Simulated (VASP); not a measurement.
# Ionisation energy of a molecule: what a shortcut costs

The shortcut: no correction for the charge. The error is the difference from a run with the tightest settings of the same material, so other plain settings of the shortcut have their share in it. Wanted: vertical ionisation energy within 0.03 eV.

| Material | Functional | Vertical ionisation energy: error (eV) | Worst error over its tolerance |
|---|---|---|---|
| H₂Te (molecule in box) | PBE | 1.869 | 62 |
| CsI (molecule in box) | RPBE | 1.618 | 54 |
| F₂ (molecule in box) | r2SCAN | 1.877 | 63 |
| GeSe (molecule in box) | RPBE | 1.828 | 61 |
| AgCl (molecule in box) | B3LYP | 1.842 | 61 |
| SiH₃F (molecule in box) | LDA | 1.756 | 59 |

6 of the 6 shortcut inputs miss the tolerance; the largest miss is F₂ (molecule in box), at 63 times it.

## A tuned input: F₂ (molecule in box), ionisation energy of a molecule

R2SCAN; PAW potentials F (PBE set).

INCAR.step1:
```
PREC     = Accurate       # precision mode
ENCUT    = 525            # plane-wave cutoff, eV
EDIFF    = 1E-6           # SCF threshold, eV
ISMEAR   = 0              # smearing method
SIGMA    = 0.01           # smearing width, eV
LREAL    = False          # projectors in reciprocal space
LASPH    = True           # aspherical terms in the spheres
ALGO     = Normal         # electronic algorithm
NELM     = 120            # most SCF steps
LWAVE    = False          # write WAVECAR
LCHARG   = False          # write CHGCAR
METAGGA  = R2SCAN         # meta-GGA
LMIXTAU  = True         
ISYM     = 0            
IDIPOL   = 4            
DIPOL    = 0.5 0.5 0.5  
LDIPOL   = True          
```

INCAR.step2, as INCAR.step1 but for:
```
- NELM = 120
+ NELM = 200
+ ISPIN = 2
+ MAGMOM = 0.50 0.50
+ NUPDOWN = 1
+ NELECT = 13.0
```

KPOINTS:
```
Automatic mesh
0
Gamma
  1 1 1
  0 0 0
```

POSCAR:
```
F
1.0
    5.2000000000      0.0000000000      0.0000000000
    0.0000000000      5.2000000000      0.0000000000
    0.0000000000      0.0000000000      5.2000000000
F
2
Direct
    0.3849202816      0.5418495215      0.4418460962
    0.6150797184      0.4581504785      0.5581539038
```

Commands (each step's output is kept before the next begins):
```
cat potpaw_PBE.64/F/POTCAR > POTCAR
cp INCAR.step1 INCAR
mpirun -np 4 vasp_gam > vasp.out
rm WAVECAR CHG
cp INCAR.step2 INCAR
mpirun -np 4 vasp_gam > vasp.out
```

Wall times: PBE relaxation (3 atoms), 14 min; LDA relaxation (5 atoms), 17 min; RPBE relaxation (2 runs, 2 atoms), 59 to 85 min each; B3LYP relaxation (2 atoms), 85 min; r2SCAN relaxation (2 atoms), 1.7 h. They ran on 4 MPI ranks of various AMD EPYC and Intel Xeon processors. The times give a sense of scale, and aren't a controlled comparison. The hosts were shared with other jobs, which can slow a run.
